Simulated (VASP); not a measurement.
# HoP (Fm-3m) in VASP: single point with PBE

Aim: the single point of HoP with PBE.

Everything below comes from runs of VASP 6.6.1. Logs are shortened: lines on timing, memory, paths and dates and some standing lists are left out, and cuts for length are marked.

## Step 1: The cell of the first run

It takes space group Fm-3m (No. 225, cubic). Conventional cell: a = 5.662 Å, b = 5.662 Å, c = 5.662 Å, α = 90.00°, β = 90.00°, γ = 90.00°. Ho (site symmetry m-3m) is surrounded by 6 P at 2.83 Å. P (site symmetry m-3m) is surrounded by 6 Ho at 2.83 Å.

The cell comes from a database or a generator and needn't be the stable form of this composition.

## Step 2: Single point, PBE, collinear spin, typed start (cell and atoms relaxed from a first guess)

INCAR reads:

```
SYSTEM = HoP
PREC = Accurate
ENCUT = 520
EDIFF = 1E-6
ISMEAR = -1
SIGMA = 0.05
LREAL = .False.
LASPH = .True.
NELM = 150
ALGO = Normal
ISIF = 2
LWAVE = .False.
LCHARG = .False.
ISPIN = 2
MAGMOM = 4 0
LORBIT = 11
LMAXMIX = 6
GGA = PE
NBANDS = 24
```

KPOINTS reads:

```
regular mesh
0
Gamma
  13 13 13
  0 0 0
```

POSCAR reads:

```
HoP
1.0
    0.0000000000      2.8309166595      2.8309166595
    2.8309166595      0.0000000000      2.8309166595
    2.8309166595      2.8309166595      0.0000000000
Ho P
1 1
Direct
    0.0000000000      0.0000000000      0.0000000000
    0.5000000000      0.5000000000      0.5000000000
```

Potentials or basis: VASP PAW PBE potentials, release 64 (Ho, P).

Started as:

```
> cat potpaw_PBE.64/Ho/POTCAR potpaw_PBE.64/P/POTCAR > POTCAR
> mpirun -np 1 vasp_std > vasp.out
```

OUTCAR:

```text
SYSTEM = HoP
   PREC = Accurate
   ENCUT = 520
   EDIFF = 1E-6
   ISMEAR = -1
   LREAL = .False.
   LASPH = .True.
   NELM = 150
   ISIF = 2
   ISPIN = 2
   LORBIT = 11
   GGA = PE

 ion  position               nearest neighbor table
   1  0.000  0.000  0.000-   2 2.83   2 2.83   2 2.83   2 2.83   2 2.83   2 2.83
   2  0.500  0.500  0.500-   1 2.83   1 2.83   1 2.83   1 2.83   1 2.83   1 2.83

  LATTYP: Found a face centered cubic cell.
 ALAT       =     5.6618333190

  Lattice vectors:

 A1 = (   0.0000000000,   2.8309166595,   2.8309166595)
 A2 = (   2.8309166595,   0.0000000000,   2.8309166595)
 A3 = (   2.8309166595,   2.8309166595,   0.0000000000)

Analysis of symmetry for initial positions (statically):
=====================================================================
 Subroutine PRICEL returns:
 Original cell was already a primitive cell.

 Routine SETGRP: Setting up the symmetry group for a
 face centered cubic supercell.

 Subroutine GETGRP returns: Found 48 space group operations
 (whereof 48 operations were pure point group operations)
 out of a pool of 48 trial point group operations.

The static configuration has the point symmetry O_h .

Analysis of symmetry for dynamics (positions and initial velocities):
=====================================================================
 Subroutine PRICEL returns:
 Original cell was already a primitive cell.

 Routine SETGRP: Setting up the symmetry group for a
 face centered cubic supercell.

 Subroutine GETGRP returns: Found 48 space group operations
 (whereof 48 operations were pure point group operations)
 out of a pool of 48 trial point group operations.

The dynamic configuration has the point symmetry O_h .

Analysis of structural, dynamic, and magnetic symmetry:
=====================================================================
 Subroutine PRICEL returns:
 Original cell was already a primitive cell.

 Routine SETGRP: Setting up the symmetry group for a
 face centered cubic supercell.

 Subroutine GETGRP returns: Found 48 space group operations
 (whereof 48 operations were pure point group operations)
 out of a pool of 48 trial point group operations.

The overall configuration has the point symmetry O_h .

[... 116 lines left out ...]
   IMIX   =      4    mixing-type and parameters
     AMIX     =   0.40;   BMIX     =  1.00
     AMIX_MAG =   1.60;   BMIX_MAG =  1.00
  volume/ion in A,a.u.               =      22.69       153.10
  Fermi-wavevector in a.u.,A,eV,Ry     =   1.359760  2.569573 25.156447  1.848947
  Thomas-Fermi vector in A             =   2.486480
   LORBIT       =     11    0 simple, 1 ext, 2 COOP (PROOUT), +10 PAW based schemes
   GGA     = PE    functional components
   LHFCALC =     F    Hartree Fock is set to
   AEXX    =    0.0000 exact exchange contribution
   IVDW    =     0    specifies the selected vdW correction
   LEPSILON=     F    determine dielectric tensor
   LRPA    =     F    only Hartree local field effects (RPA)
 spin polarized calculation
  energy-cutoff  :      520.00
  volume of cell :       45.37
 maximum number of plane-waves:      1243
 NGX is ok and might be reduce to    30
   NGX = 15   NGY = 15   NGZ = 15

 number of electron      26.0000010 magnetization       3.8916502

 Free energy of the ion-electron system (eV)
  ---------------------------------------------------
  ext. energy  EPLUGINS =         0.00000000
  ---------------------------------------------------
  free energy    TOTEN  =       -14.89420615 eV

  energy without entropy =      -14.88034988  energy(sigma->0) =      -14.88727801

 E-fermi :   3.6341     XC(G=0): -10.4905

 val. band max:        3.6130700540   @ k =   0.4615   0.4615   0.0000
 cond. band min:       3.6616438894   @ k =  -0.0769   0.0769   0.0000
 fundamental gap:      0.0485738354
 Fermi energy:         3.6340645196

 spin component 1

 k-point     1 :       0.0000    0.0000    0.0000
  band No.  band energies     occupation
      1     -44.4249      1.00000
      2     -19.1572      1.00000
      3     -19.1571      1.00000
      4     -19.1571      1.00000
      5      -6.6145      1.00000
      6      -0.0937      1.00000
[... 637 lines left out ...]
     23      13.3512      0.00000
     24      14.8111      0.00000

 [... further k-points ...]

 spin component 2

 k-point     1 :       0.0000    0.0000    0.0000
  band No.  band energies     occupation
      1     -42.7232      1.00000
      2     -17.9468      1.00000
      3     -17.9467      1.00000
      4     -17.9467      1.00000
      5      -6.5353      1.00000
      6       2.7994      1.00000
[... 637 lines left out ...]
     23      13.5854      0.00000
     24      15.1372      0.00000

 [... further k-points ...]

------------------------ aborting loop because EDIFF is reached ----------------------------------------

  FORCE on cell =-STRESS in cart. coord.  units (eV):
  Direction    XX          YY          ZZ          XY          YZ          ZX
  --------------------------------------------------------------------------------------
  -------------------------------------------------------------------------------------
  Total        0.0266197      0.0266197      0.0266197      0.0000000      0.0000000      0.0000000
  in kB        0.9399468      0.9399468      0.9399468      0.0000000      0.0000000      0.0000000
  external PRESSURE =       0.9399468 kB  Pullay stress =       0.0000000 kB

 VOLUME and BASIS-vectors are now :
 -----------------------------------------------------------------------------
  energy-cutoff  :      520.00
  volume of cell :       45.37
      direct lattice vectors                 reciprocal lattice vectors
     0.000000000  2.830916660  2.830916660    -0.176621236  0.176621236  0.176621236
     2.830916660  0.000000000  2.830916660     0.176621236 -0.176621236  0.176621236
     2.830916660  2.830916660  0.000000000     0.176621236  0.176621236 -0.176621236

 POSITION                                       TOTAL-FORCE (eV/Angst)
 -----------------------------------------------------------------------------------
      0.00000      0.00000      0.00000        -0.000000      0.000000      0.000000
      2.83092      2.83092      2.83092         0.000000     -0.000000     -0.000000
 -----------------------------------------------------------------------------------
    total drift:                               -0.000000      0.000000      0.000000

  FREE ENERGIE OF THE ION-ELECTRON SYSTEM (eV)
  ---------------------------------------------------
  free  energy   TOTEN  =       -14.8942061452 eV

  energy  without entropy=      -14.8803498828  energy(sigma->0) =      -14.88727801

 total charge

# of ion       s       p       d       f       tot
--------------------------------------------------
    1        2.063   5.756   0.491  10.120  18.431
    2        1.030   1.541   0.000   0.000   2.571
--------------------------------------------------
tot          3.093   7.298   0.491  10.120  21.002

 magnetization (x)

# of ion       s       p       d       f       tot
--------------------------------------------------
    1        0.002  -0.026   0.043   3.732   3.751
    2       -0.002   0.007   0.000   0.000   0.005
--------------------------------------------------
tot          0.001  -0.019   0.043   3.732   3.756
```

Wall time 9.2 min (1 thread of AMD EPYC 9R45 (Zen 5), shared host); peak memory 0.28 GiB.

Results:

* Free energy: -14.8942 eV
* Pressure: 0.1 GPa
* Band gap on the k mesh: none (metal or under the smearing width)
* Net moment: 3.89 μB per cell
* Site moments: Ho +3.75; P +0.01 μB
* Valence electrons inside the program's atomic spheres: Ho 18.43; P 2.57

Caveat: the magnetic or orbital state may not be the lowest; spin-orbit coupling is left out, which moves the levels of the heavy elements; without U or exact exchange the f levels are misplaced, which can shift volumes.
